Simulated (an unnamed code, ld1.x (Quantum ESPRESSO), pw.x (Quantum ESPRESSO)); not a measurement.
As: does the TM potential hold in the solid?

```json
{
  "Element": "arsenic (As)",
  "Generator": "ld1.x (Quantum ESPRESSO) 7.5",
  "Type": "norm-conserving Troullier–Martins (Kleinman–Bylander form)",
  "Functional": "PBEsol",
  "Relativity": "scalar-relativistic",
  "Frozen core": "[Ar] 3d10",
  "Valence charge": "5",
  "Reference configuration": "4s2 4p1 (charge +2)",
  "Partial waves": "4s (bound): rc 1.40 bohr; 4p (bound): rc 2.05 bohr",
  "Local potential": "the p channel",
  "Core correction": "Bessel-smoothed model core inside 0.95 bohr"
}
```

Atomic tests: cutoffs needed: 40 Ry and 80 Ry (the cutoffs (Ry, on a coarse ladder) from which the occupation-weighted sum of valence levels, in a spherical-Bessel basis at the reference potential, stays within 10 and 1 mRy of its value at 400 Ry); ghost test: no extra level below or beside the all-electron valence levels (s, p, d, f tested) (spherical-Bessel basis up to 400 Ry, 20 bohr box); largest excitation error: -237 meV (all-electron minus pseudo) for 4s1 4p0, out of 7 test configurations.

Crystal test: bcc As in pw.x 7.5, no spin, 14³ k-points, Fermi–Dirac smearing 0.01 Ry, cutoffs 100/400 Ry. The reference is all-electron LAPW (unnamed code) with the same functional, mesh and smearing; V0 and B0 come from Birch–Murnaghan fits to the pressures at five volumes. Errors are pseudo minus all-electron; Δ is the rms difference of the E(V) curves that follow from these fits, minima aligned, over ±6 % about the mean V0. Mesh and smearing are coarse, so the numbers serve the comparison and aren't converged zero-temperature values; the lattice is a test structure that the element need not adopt.

```json
{"V (Å³/atom)": "17.212", "P all-electron (GPa)": "5.73", "P pseudo (GPa)": "-1.30"}
{"V (Å³/atom)": "17.665", "P all-electron (GPa)": "2.84", "P pseudo (GPa)": "-3.54"}
{"V (Å³/atom)": "18.118", "P all-electron (GPa)": "0.31", "P pseudo (GPa)": "-5.50"}
{"V (Å³/atom)": "18.571", "P all-electron (GPa)": "-1.92", "P pseudo (GPa)": "-7.21"}
{"V (Å³/atom)": "19.024", "P all-electron (GPa)": "-3.86", "P pseudo (GPa)": "-8.71"}
```

All-electron: a0 = 3.313 Å (V0 = 18.18 Å³/atom), B0 = 93.5 GPa.

Pseudopotential: mean pressure error (GPa): -5.87. The pressure does not cross zero within the volumes sampled, so no fit is given. This is a poor potential for the solid.

At the middle volume, how do free energy and pressure move when the wave cutoff is lowered (ecutrho kept at four times it)?

```
cutoff (Ry)  shift of F (meV/atom)  shift of P (GPa)
         45                  +23.7             -0.69
         60                  +19.3             -0.14
         80                   +4.1             -0.25
```

The run at the middle volume (104 k-points, 10 iterations) took about 28 s on one core of a shared host (Neoverse-V1, 32 threads, 247 GiB, load 31).
